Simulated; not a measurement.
**LaS (rocksalt): exact exchange against the cheap answer (a further series)**

How far do hybrid functionals move LaS (rocksalt) from its cheap description, and at what price?

Method: DFT at several levels, plane waves, PAW.

1 further run of the same task is left out (it didn't finish).

## 1. The system as given

Symmetry: Fm-3m, No. 225, cubic system. Conventional cell: a = 5.842 Å, b = 5.842 Å, c = 5.842 Å, α = 90.00°, β = 90.00°, γ = 90.00°. La (site symmetry m-3m) is surrounded by 6 S at 2.92 Å. S (site symmetry m-3m) has 6 La at 2.92 Å as nearest neighbours.

Structure file:

```xyz
2
Lattice="0.0000 2.9210 2.9210 2.9210 0.0000 2.9210 2.9210 2.9210 0.0000" Properties=species:S:1:pos:R:3 pbc="T T T"
La    2.9210    2.9210    2.9210
S     0.0000    0.0000    0.0000
```

At PBE, an earlier run found 1.78 GPa for this cell of 24.923 Å³/atom (8×8×8 mesh), a metal on this mesh.

The cell stays fixed from here on.

Levels to run, all on a 6×6×6 mesh: PBE0 form (fraction 0.15); HSE06 form (fraction 0.1); HSE06 form (screening 0.6 Å⁻¹). Hardware: 4 threads of Arm Neoverse V1, shared host.

An earlier series ran PBE on this mesh: volume 24.923 Å³/atom, pressure 1.65 GPa, a metal on this mesh.

## 2. PBE0 form (fraction 0.15)

File input.yaml:

```yaml
crystal:
  lattice:
    - [0.0, 2.9210009391, 2.9210009391]
    - [2.9210009391, 0.0, 2.9210009391]
    - [2.9210009391, 2.9210009391, 0.0]
  atoms:
    - { symbol: La, position: [0.5, 0.5, 0.5] }
    - { symbol: S, position: [0.0, 0.0, 0.0] }
basis:
  ecutwfc: 420
  ecutrho_ratio: 4
kpoints:
  mp_grid: { grid: [6, 6, 6] }
hamiltonian:
  xc: { exchange: pbe, correlation: pbe, exx: { coeff: 0.15 } }
scf:
  occupations: { method: gaussian, width: 0.05 }
  n_extra_bands: 9
output:
  forces: true
  stress: true
  eigenvalues: true
  populations: true
  hubbard: { sites: [{ species: La, l: f }] }
  dos: { projected: true, de: 0.02 }
```

The run is started by

```bash
> dft run input.yaml --threads 4 --pin off --max-ram 6144MiB --backend cpu --events-out ev --progress --plain --runs-dir out
```

The log of the run:

```text
Warning: output.stress: scf.convergence.dr2_threshold = 1e-7 eV (the SCF's general default) is looser than the 2e-10 eV advised for a printed stress (1e-10 eV for each atom of the cell: 2). What an SCF threshold leaves in a stress goes as its square root, and in the free energy as the threshold itself, and one threshold admits the most on a small cell: of the crystals measured, under no hybrid functional and no lock of the moments, on runs that ended without the residual-converged pass, on stresses that held no estimate of that error, the worst erred by over 100 MPa in a component at 1e-7 eV an atom and by under 5 at 1e-10. Set scf.convergence.dr2_threshold to 2e-10 eV or tighter. The threshold is an SCF's pass mark: one that does not reach it within its budget of iterations ends unconverged, or closes short of it on a stop that the run arms, and scf.convergence.dr2_threshold's page says what that costs each kind of run
Warning: output.stress: scf.exx.energy_threshold = 1e-6 eV is looser than the 2e-8 eV advised for a stress under a hybrid functional (1e-8 eV for each atom of the cell: 2). Every SCF of the exchange loop can meet its threshold on dr2 while the loop round them stops early: no threshold on dr2 bounds what that leaves in the stress. Set scf.exx.energy_threshold to 2e-8 eV or tighter. The threshold is the loop's pass mark: a loop that does not reach it within its budget of cycles ends unconverged, and scf.exx.energy_threshold's page has the law
Warning: RAYON_NUM_THREADS=4 ignored (pool sized by the plan → 4); use --threads N
La: projections on atomic orbitals take those of the free atom [Kr 4d10] 4f0 5s2 5p6 5d1 6s2, of charge +0.00 (hamiltonian.pseudopotentials.projection_atoms); the dataset's partial waves leave at most 1.9e-5 of an orbital's norm unspanned inside its sphere
scf.n_extra_bands = 9 over 9 filled bands (N_el = 17.0): the run solves 18 bands
Engine: dft, aarch64-unknown-linux-gnu
Pseudopotentials: kind: paw
Pseudopotential: La, paw, valence charge 11, recommended cutoff 420 eV (normal), La.paw
Pseudopotential: S, paw, valence charge 6, recommended cutoff 420 eV (normal), S.paw
Functional definition: unnamed
  parameter a_1 = 0.15
  exchange = (1 - a_1)*pbe_x + a_1*exact_x
  correlation = pbe_c
Crystal: 2 atoms, lattice volume = 49.845 Å³
Basis set: ecut = 420 eV, 941 PW (Γ), exchange–correlation on 60×60×60 points (8 copies of the dense FFT grid, shifted against one another)
Bands: 18, of which v1, the nominal top of the filled ones, is band 9 counted from 1 (8 counted from 0)
Symmetry: 48 space group operations
Space group: Fm-3m (ITA 225), of the structure as read, at distance tolerance 3.7e-5 Å
k-points: 16 of 216
Non-local potential: La, projectors of the file, l = 0: 3, l = 1: 2, l = 2: 2, l = 3: 3
Non-local potential: S, projectors of the file, l = 0: 2, l = 1: 2, l = 2: 2
PAW form: soft (Blöchl's): semilocal exchange-correlation on the pseudo side does not see the compensation charge
PAW frozen core: La, regenerated for the run's functional, and the local potential with it (the file was generated under x = pbe(κ = 0.804, μ = 0.2195149727645171), c = pbe(β = 0.06672455060314922))
PAW frozen core: S, regenerated for the run's functional, and the local potential with it (the file was generated under x = pbe(κ = 0.804, μ = 0.2195149727645171), c = pbe(β = 0.06672455060314922))
PAW one-centre angular grid: La, 590 points (default); XC on 64 Gauss nodes
PAW one-centre angular grid: S, 110 points (default); XC on 64 Gauss nodes
Initial density: superposition of atomic densities (neutral atoms: chi_scale 0, normalization atom), corrected by the library's trained network
Initial wavefunctions: pseudopotential atomic-orbital guess
Functional: x = pbe(κ = 0.804, μ = 0.2195149727645171), c = pbe(β = 0.06672455060314922), warm-up for x = 0.85 pbe(κ = 0.804, μ = 0.2195149727645171) + 0.15 exact, c = pbe(β = 0.06672455060314922)
SCF iter   1: F=—  HF=-7156.518502 eV  |F-HF|=—  |Δ(HF+E_count)|=         —  Δρ=1.48e-3  dr2=9.14e-4  ethr=1.77e-3  ⟨swp⟩=5.9  Hψ=1294  notcnv=0
preconditioner: auto → none  [insulator: Δε(μ)=0.466 eV  Ē_g=12.388 eV  σ=0.050 eV  W_gap=0.52  n_scr=14 (ndim 8)  ℏωp=20.4 eV  f_vac=0.000  D(μ)=2.15/eV (n_scr^D=14)]
SCF iter   2: F=—  HF=-7156.518978 eV  |F-HF|=—  |Δ(HF+E_count)|=   4.76e-4  Δρ=5.96e-4  dr2=1.24e-4  ethr=5.38e-6  ⟨swp⟩=4.6  Hψ=889  notcnv=0
SCF iter   3: F=—  HF=-7156.519052 eV  |F-HF|=—  |Δ(HF+E_count)|=   7.39e-5  Δρ=2.64e-4  dr2=1.97e-5  ethr=7.31e-7  ⟨swp⟩=3.4  Hψ=512  notcnv=0
iter 4 solved again at ethr=1.07e-8 eV; its pass at ethr=1.16e-7 eV (dr2=1.81e-6 eV) is discarded
SCF iter   4: F=—  HF=-7156.519078 eV  |F-HF|=—  |Δ(HF+E_count)|=   2.54e-5  Δρ=1.06e-4  dr2=1.80e-6  ethr=1.07e-8  ⟨swp⟩=3.9  Hψ=997  notcnv=0
SCF iter   5: F=—  HF=-7156.519084 eV  |F-HF|=—  |Δ(HF+E_count)|=   6.55e-6  Δρ=2.36e-5  dr2=3.86e-7  ethr=1.06e-8  ⟨swp⟩=3.6  Hψ=530  notcnv=0
SCF iter   6: F=—  HF=-7156.519084 eV  |F-HF|=—  |Δ(HF+E_count)|=   1.26e-7  Δρ=7.87e-6  dr2=4.55e-8  ethr=2.27e-9  ⟨swp⟩=3.0  Hψ=471  notcnv=0
SCF iter   7: F=—  HF=-7156.519084 eV  |F-HF|=—  |Δ(HF+E_count)|=   5.09e-9  Δρ=2.34e-6  dr2=4.82e-9  ethr=2.68e-10  ⟨swp⟩=4.2  Hψ=565  notcnv=0
SCF iter   8: F=—  HF=-7156.519084 eV  |F-HF|=—  |Δ(HF+E_count)|=  7.48e-10  Δρ=1.37e-6  dr2=1.61e-9  ethr=2.84e-11  ⟨swp⟩=3.0  Hψ=460  notcnv=0
SCF iter   9: F=-7156.519084 eV  HF=-7156.519084 eV  |F-HF|=2.91e-11  |Δ(HF+E_count)|=  3.87e-10  Δρ=2.37e-7  dr2=4.02e-11  ethr=9.47e-12  ⟨swp⟩=3.8  Hψ=517  notcnv=0
SCF 1 converged in 9 iterations: F = -7156.519084 eV  dr2 = 4.02e-11
Initial density: handed on by an earlier stage of this run
Initial wavefunctions: those handed on with the density
Functional: x = 0.85 pbe(κ = 0.804, μ = 0.2195149727645171) + 0.15 exact, c = pbe(β = 0.06672455060314922)
Frozen-core exchange: fock
[... 2 lines left out ...]
preconditioner: auto → Kerker (q_TF=auto, 2.280 Å⁻¹)  [metal: Δε(μ)=0.021 eV  Ē_g=14.596 eV  σ=0.050 eV  W_gap=0.23  n_scr=14 (ndim 8)  ℏωp=20.4 eV  f_vac=0.000  D(μ)=1.99/eV (n_scr^D=14)]
[... 5 lines left out ...]
SCF 2 converged in 6 iterations: F = -7159.050931 eV  dr2 = 5.24e-8
hybrid outer 1: dexx = +3.561e-3 eV, tail = 1.67e-3 eV
Frozen-core exchange: fock
[... 1 line left out ...]
preconditioner: auto → none  [insulator: Δε(μ)=0.059 eV  Ē_g=14.397 eV  σ=0.050 eV  W_gap=0.59  n_scr=14 (ndim 8)  ℏωp=20.4 eV  f_vac=0.000  D(μ)=1.49/eV (n_scr^D=14)]
[... 4 lines left out ...]
SCF 3 converged in 5 iterations: F = -7159.055151 eV  dr2 = 1.78e-9
  Residual-converged pass: ⟨swp⟩=3.2  Hψ=550  notcnv=0  max |occ|·‖R‖ = 2.2e-6 eV (tolerance 2.4e-6 eV)  dr2=1.85e-9  dr2_onsite=6.75e-11  max |Δocc| = 2.5e-10
hybrid outer 2: dexx = +6.377e-4 eV, tail = 1.91e-3 eV, Δε = 2.81e-2 eV (about 4.71e-2 eV left of the loop's levels)
Frozen-core exchange: fock
[... 1 line left out ...]
preconditioner: auto → none  [insulator: Δε(μ)=0.131 eV  Ē_g=14.387 eV  σ=0.050 eV  W_gap=0.90  n_scr=14 (ndim 8)  ℏωp=20.4 eV  f_vac=0.000  D(μ)=0.56/eV (n_scr^D=0)]
[... 1 line left out ...]
SCF 4 stopped early in 2 iterations: F = -7159.056902 eV  dr2 = 1.51e-6
hybrid outer 3: dexx = +4.843e-4 eV, tail = 6.58e-3 eV, Δε = 8.42e-2 eV (about 5.17e-3 eV left of the loop's levels)
Frozen-core exchange: fock
[... 1 line left out ...]
preconditioner: auto → none  [insulator: Δε(μ)=0.197 eV  Ē_g=14.385 eV  σ=0.050 eV  W_gap=0.92  n_scr=14 (ndim 8)  ℏωp=20.4 eV  f_vac=0.000  D(μ)=0.50/eV (n_scr^D=0)]
[... 7 lines left out ...]
SCF 5 converged in 7 iterations: F = -7159.056903 eV  dr2 = 6.75e-9
  Residual-converged pass: ⟨swp⟩=2.0  Hψ=398  notcnv=0  max |occ|·‖R‖ = 2.1e-6 eV (tolerance 2.4e-6 eV)  dr2=6.76e-9  dr2_onsite=3.50e-11  max |Δocc| = 1.2e-13
hybrid outer 4: dexx = +3.040e-6 eV, tail = 1.42e-5 eV, Δε = 1.11e-2 eV (about 9.14e-4 eV left of the loop's levels)
Frozen-core exchange: fock
[... 1 line left out ...]
preconditioner: auto → none  [insulator: Δε(μ)=0.198 eV  Ē_g=14.386 eV  σ=0.050 eV  W_gap=0.93  n_scr=14 (ndim 8)  ℏωp=20.4 eV  f_vac=0.000  D(μ)=0.51/eV (n_scr^D=0)]
[... 1 line left out ...]
SCF 6 converged in 2 iterations: F = -7159.056903 eV  dr2 = 7.42e-10
  Residual-converged pass: ⟨swp⟩=2.9  Hψ=470  notcnv=0  max |occ|·‖R‖ = 2.3e-6 eV (tolerance 2.4e-6 eV)  dr2=7.66e-10  dr2_onsite=2.43e-11  max |Δocc| = 1.5e-12
hybrid outer 5: dexx = +4.946e-9 eV, tail = 1.72e-9 eV, Δε = 3.54e-4 eV (about 2.12e-4 eV left of the loop's levels), ΔF = 2.63e-30 eV/Å (tail inf)
Frozen-core exchange: fock
[... 2 lines left out ...]
preconditioner: auto → none  [insulator: Δε(μ)=0.195 eV  Ē_g=14.386 eV  σ=0.050 eV  W_gap=0.92  n_scr=14 (ndim 8)  ℏωp=20.4 eV  f_vac=0.000  D(μ)=0.50/eV (n_scr^D=0)]
[... 2 lines left out ...]
eigensolver tolerance schedule calibrated: the retry pair's looser diagonalisation under-reported the residual by θ = 0.42 (0.29/decade); ethr = c·dr2/N_el runs at the constant in force after the calibration composes with the one it found (an armed cap, an earlier calibration), c = 1.2e-2
[... 1 line left out ...]
SCF 7 converged in 3 iterations: F = -7159.056903 eV  dr2 = 2.88e-8
hybrid outer 1: dexx = +8.453e-6 eV, tail = 5.96e-8 eV
Frozen-core exchange: fock
[... 2 lines left out ...]
SCF 8 converged in 2 iterations: F = -7159.056903 eV  dr2 = 5.51e-9
  Residual-converged pass: ⟨swp⟩=2.9  Hψ=445  notcnv=0  max |occ|·‖R‖ = 2.3e-6 eV (tolerance 2.4e-6 eV)  dr2=5.51e-9  dr2_onsite=1.09e-10  max |Δocc| = 5.1e-14
hybrid outer 2: dexx = +2.686e-8 eV, tail = 1.12e-8 eV, Δε = 8.59e-4 eV (about 3.94e-4 eV left of the loop's levels)
exact exchange: an outer loop of this run ended on a state whose frontier levels can be filled otherwise, and a further loop was made from that state with electrons moved between them. It converged no lower than the two loops' stops tell apart, in 5 SCF iterations, so its state is not used
Frozen-core exchange: fock
[... 1 line left out ...]
SCF iter   1: F=—  HF=-7159.056907 eV  |F-HF|=—  |Δ(HF+E_count)|=         —  Δρ=1.04e-4  dr2=4.68e-6  ethr=2.36e-8  ⟨swp⟩=3.2  Hψ=899  notcnv=0
preconditioner: auto → none  [insulator: Δε(μ)=0.140 eV  Ē_g=14.386 eV  σ=0.050 eV  W_gap=0.68  n_scr=14 (ndim 8)  ℏωp=20.4 eV  f_vac=0.000  D(μ)=0.32/eV (n_scr^D=0)]
SCF iter   2: F=—  HF=-7159.056907 eV  |F-HF|=—  |Δ(HF+E_count)|=   6.97e-7  Δρ=4.23e-5  dr2=1.06e-6  ethr=2.36e-8  ⟨swp⟩=2.2  Hψ=431  notcnv=0
iter 3 solved again at ethr=1.55e-10 eV; its pass at ethr=3.74e-9 eV (dr2=2.64e-8 eV) is discarded
SCF iter   3: F=—  HF=-7159.056907 eV  |F-HF|=—  |Δ(HF+E_count)|=   1.79e-7  Δρ=8.32e-6  dr2=4.51e-7  ethr=1.55e-10  ⟨swp⟩=4.2  Hψ=1293  notcnv=0  defer=2
SCF iter   4: F=—  HF=-7159.056907 eV  |F-HF|=—  |Δ(HF+E_count)|=   8.83e-9  Δρ=2.21e-6  dr2=4.21e-7  ethr=1.55e-10  ⟨swp⟩=3.1  Hψ=532  notcnv=0
SCF iter   5: F=—  HF=-7159.056909 eV  |F-HF|=—  |Δ(HF+E_count)|=   1.68e-6  Δρ=4.05e-6  dr2=1.07e-7  ethr=1.74e-11  ⟨swp⟩=4.7  Hψ=890  notcnv=0
SCF iter   6: F=-7159.056909 eV  HF=-7159.056909 eV  |F-HF|=1.52e-9  |Δ(HF+E_count)|=   3.57e-9  Δρ=1.46e-6  dr2=9.59e-8  ethr=1.74e-11  ⟨swp⟩=4.8  Hψ=618  notcnv=0
SCF 9 converged in 6 iterations: F = -7159.056909 eV  dr2 = 9.59e-8
hybrid outer 1: dexx = +2.360e-6 eV, tail = 1.92e-7 eV
Frozen-core exchange: fock
SCF iter   1: F=—  HF=-7159.056909 eV  |F-HF|=—  |Δ(HF+E_count)|=         —  Δρ=1.74e-6  dr2=2.83e-8  ethr=5.65e-9  ⟨swp⟩=2.3  Hψ=581  notcnv=0
preconditioner: auto → none  [insulator: Δε(μ)=0.146 eV  Ē_g=14.385 eV  σ=0.050 eV  W_gap=0.69  n_scr=14 (ndim 8)  ℏωp=20.4 eV  f_vac=0.000  D(μ)=0.34/eV (n_scr^D=0)]
SCF iter   2: F=—  HF=-7159.056909 eV  |F-HF|=—  |Δ(HF+E_count)|=  1.46e-10  Δρ=1.07e-6  dr2=2.81e-8  ethr=8.54e-12  ⟨swp⟩=4.2  Hψ=560  notcnv=0
SCF iter   3: F=-7159.056909 eV  HF=-7159.056909 eV  |F-HF|=2.71e-10  |Δ(HF+E_count)|=   7.69e-8  Δρ=9.56e-7  dr2=8.76e-9  ethr=6.13e-12  ⟨swp⟩=3.1  Hψ=452  notcnv=0  defer=1
SCF 10 converged in 3 iterations: F = -7159.056909 eV  dr2 = 8.76e-9
  Residual-converged pass: ⟨swp⟩=3.0  Hψ=488  notcnv=0  max |occ|·‖R‖ = 2.4e-6 eV (tolerance 2.4e-6 eV)  dr2=8.68e-9  dr2_onsite=3.54e-11  max |Δocc| = 2.2e-12
hybrid outer 2: dexx = +1.196e-7 eV, tail = 1.76e-8 eV, Δε = 2.45e-3 eV (about 7.11e-4 eV left of the loop's levels)
exact exchange: an outer loop of this run ended on a state whose frontier levels can be filled otherwise, and a further loop was made from that state with electrons moved between them. It converged no lower than the two loops' stops tell apart, in 9 SCF iterations, so its state is not used
hybrid SCF converged: 5 outer / 22 inner (+9 warm-up), last move |dexx| = 4.95e-9 eV, tail = 1.72e-9 eV
Stability not checked: this state was not tested for a lower state beside it, because the functional holds exact exchange (a hybrid, or Hartree-Fock), whose exchange loop this test does not read (fock_operator; see scf.lower_state_search)
Free energy (F): -7159.056903 eV
Frozen-core exchange: fock
Harris-Foulkes:  -7159.056903 eV  (|F-HF|=5.09e-11)
Internal energy: -7159.056269 eV  (E = F + TS)
E sigma→0 (E₀):  -7159.056586 eV
Entropy (-TS):   -0.000634 eV (-0.317 meV/atom)
Fermi energy:    12.220447 eV
--- Per-component energies (eV) ---
  E_band       = -37.911428
  E_kinetic    = 301.381790
  E_local      = -383.416320  (includes V_loc(G=0)·N_el)
  E_nonlocal   = 122.588082
  E_hartree    = 122.144360
  E_xc         = -205.847264
  E_vxc        = -205.431033  (∫ρ·V_xc dr)
  E_exx        = -24.125607  (= α·E_x^exact, valence–valence)
  E_paw        = -6027.218478  (= ΣΔE_a)
  E_vpaw       = -69.071530  (= ΣTr[D̂ρ^β])
  E_aug_tail   = 0.000002  (compensation charges beyond the density's cutoff)
  E_ewald      = -1064.405191
  E_core_change = -0.157643  (= ΣΔE_core)
  E_smearing   = -0.000634  (= −TS)
  E_closure    = 0.000000  (closes the sum)
  Σ components = -7159.056903   (vs F -7159.056903, Δ=9.09e-13)
--- Forces (eV/Å), atoms counted from 1 ---
  atom   1  La     0.00000000    -0.00000000    -0.00000000
  atom   2  S     -0.00000000     0.00000000     0.00000000
  max |Σ_I F_I| component: 3.88e-30 eV/Å
--- Stress (GPa, compression-positive) ---
        0.944068       0.000000      -0.000000
        0.000000       0.944068       0.000000
       -0.000000      -0.000000       0.944068
  P = ⅓ Tr σ = 0.9441 GPa (9.441 kbar)
--- Band table (eV; the first three rows and the last of 16) ---
  k-point 0: bands = ["-23.2211", "-6.0203", "-6.0203", "-6.0203", "-3.4166", "7.9961", "7.9961", "7.9961", "12.2785", "12.2785", "12.2785", "13.4146", "13.4146", "13.8309", "14.2773", "15.3186", "15.3186", "15.3186"]
  k-point 1: bands = ["-23.1995", "-6.4736", "-6.0337", "-6.0337", "-2.8904", "7.1113", "7.4584", "7.4584", "12.0741", "12.7632", "12.7632", "14.2166", "14.2166", "14.7456", "14.9346", "15.3235", "15.3485", "15.3485"]
  k-point 2: bands = ["-23.1567", "-7.1257", "-6.0624", "-6.0624", "-2.0778", "5.8023", "6.6745", "6.6745", "12.8893", "13.8821", "13.8821", "14.9486", "14.9486", "15.1423", "15.3331", "15.4324", "15.4324", "15.6214"]
  k-point 15: bands = ["-23.1083", "-6.6741", "-6.5232", "-6.4423", "-2.8116", "6.7299", "7.4032", "7.5075", "11.1785", "13.9819", "14.9125", "14.9371", "14.9960", "15.1105", "15.2084", "15.6073", "15.9628", "16.0732"]
--- Löwdin populations: 2 sites ---
  site symbol       q [e]
     0     La     10.7392
     1      S      6.1988
  spilling = 0.003645 (of n_electrons = 17.000000)
--- Occupation matrices: 1 shell (Löwdin-built; ε = 2.00e-2, provisional) ---
  La0 f_4F: site group Oh (m-3m)
  La0 f_4F -      Tr n = 0.0973  λ = 0.008 0.008 0.008 0.010 0.020 0.020 0.020  [7× z3 0.14 (T1u 0.43) T1u(0.43)]
  Tr n, λ and their labels are of the run-group-symmetrised matrices; stabiliser: 96 of 96 elements of G0×{1,Θ} (closed), max defect 8.9e-17 at τ = 4.2e-3
```

Wall time 48 s (4 threads of Arm Neoverse V1, shared host); peak memory 1.6 GiB.

This gives: volume 24.923 Å³/atom, pressure 0.94 GPa, metallic.

States per cell in windows of 1 eV (zero at the Fermi level), total and by projection:

| from | to | total | La 4f | S 3p | La 5d |
| --- | --- | --- | --- | --- | --- |
| -7 | -6 | 0.98 | 0.01 | 0.63 | 0.20 |
| -6 | -5 | 3.01 | 0.04 | 2.16 | 0.62 |
| -5 | -4 | 2.01 | 0.06 | 1.56 | 0.29 |
| -4 | -3 | 0.00 | 0.00 | 0.00 | 0.00 |
| -3 | -2 | 0.03 | 0.00 | 0.00 | 0.03 |
| -2 | -1 | 0.34 | 0.02 | 0.02 | 0.28 |
| -1 | 0 | 0.76 | 0.09 | 0.05 | 0.57 |
| 0 | 1 | 0.99 | 0.19 | 0.06 | 0.65 |
| 1 | 2 | 1.70 | 0.63 | 0.05 | 0.87 |

The projection uses the shells of the potentials' files: it has no valence p orbitals on La, so such weight is missing from the shares.

(Continued in part 2 of 3.)
